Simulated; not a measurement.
The cell is LaSb, NiAs type; cell and atoms were relaxed with r2SCAN. It is hexagonal, P6_3/mmc (No. 194); conventional cell a = 4.581 Å, c = 8.031 Å, 36.49 Å³ an atom. Around La lie 6 Sb at 3.32 Å; around Sb lie 6 La at 3.32 Å.

```cif
data_structure
_symmetry_space_group_name_H-M 'P 1'
_symmetry_Int_Tables_number 1
_cell_length_a 4.5812
_cell_length_b 4.5812
_cell_length_c 8.0312
_cell_angle_alpha 90.000
_cell_angle_beta 90.000
_cell_angle_gamma 120.000
_cell_volume 145.97
loop_
_atom_site_label
_atom_site_type_symbol
_atom_site_fract_x
_atom_site_fract_y
_atom_site_fract_z
_atom_site_occupancy
La1 La 0.00000 0.00000 0.00000 1
La2 La 0.00000 0.00000 0.50000 1
Sb1 Sb 0.33333 0.66667 0.25000 1
Sb2 Sb 0.66667 0.33333 0.75000 1
```

The questions ask for values computed with a PAW code on this geometry. These are computed values for a non-magnetic cell that may be hypothetical; none is a measurement.

Given (6×6×4 mesh): r2SCAN gives no gap: the lowest nominally empty band dips 0.05 eV below the top of the last filled one (its bottom at M, the top at Γ), so the cell is a metal or semimetal at this level.

(1) Estimate the gap with LDA on 6×6×4.

(2) What does PBE give for the gap (6×6×4 mesh)?

(3) What does PBE+SOC give for the gap (6×6×4 mesh)?

(4) What do these levels agree on?

## Answers

(1) With LDA the bands overlap by 0.28 eV (counted from 1, band 26 peaks at Γ and band 27 bottoms out at M): no gap.

(2) PBE gives no gap: the lowest nominally empty band dips 0.27 eV below the top of the last filled one (its bottom at M, the top at Γ), so the cell is a metal or semimetal at this level.

(3) With PBE+SOC the bands overlap by 0.29 eV (counted from 1, band 52 peaks at Γ and band 53 bottoms out at M): no gap. Spin-orbit coupling itself accounts for -0.02 eV.

(4) No level opens a gap, but no hybrid is among them, and semilocal functionals can close a real gap.

Only the levels marked +SOC include spin-orbit coupling.

Time and hardware: 6 timed runs behind this (inputs of 4 atoms) took 11 to 73 s of wall time each (median 46 s), on 2 threads (processor not recorded). Of these: LDA single point, 11 s; PBE band structure, 25 s; r2SCAN single point, 27 s; PBE relaxation, 64 s; r2SCAN relaxation, 73 s. The times give a sense of scale, and aren't a controlled comparison. The program was a development build.
